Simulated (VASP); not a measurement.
# AgCl: self-consistent run

AgCl, molecule in box, 2 atoms in the cell. R2SCAN; PAW potentials Cl, Ag (PBE set).

The cell is changed on purpose: last atom moved by 0.08 Å along z.

What the run is for: forces.

## Input

INCAR:
```
METAGGA = R2SCAN
ISMEAR = 0
SIGMA = 0.03
LWAVE = False
LCHARG = False
ISIF = 0
PREC = Accurate
LASPH = True
LREAL = False
ALGO = Normal
EDIFF = 1E-7
NELM = 120
GGA_COMPAT = False
ENCUT = 590
EFERMI = MIDGAP
NELMDL = -8
LMIXTAU = True
NBANDS = 29
ADDGRID = False
```

KPOINTS:
```
k-points
0
Gamma
  1 1 1
```

POSCAR:
```
AgCl
1.0
   11.0000000000      0.0000000000      0.0000000000
    0.0000000000     10.0000000000      0.0000000000
    0.0000000000      0.0000000000     10.0000000000
Cl Ag
1 1
Direct
    0.5896227300      0.4673550000      0.5523000000
    0.4127409100      0.5368450000      0.4625000000
```

Commands:
```
cat potpaw_PBE.64/Cl/POTCAR potpaw_PBE.64/Ag/POTCAR > POTCAR
mpirun -np 1 vasp_gam > vasp.out
```

## Result

- Gap on the mesh (eV): 2.911
- Fermi level (eV): -4.799

Levels at the zone centre (eV from the valence top there):

| 1 | 2 | 3 |
|---|---|---|
| -0.001 | 0.000 | 2.911 |

The largest force is 0.292 eV/A.

VASP 6.6.1 took 428 s on 1 core (Intel Xeon 6975P-C (Granite Rapids)), a shared host.
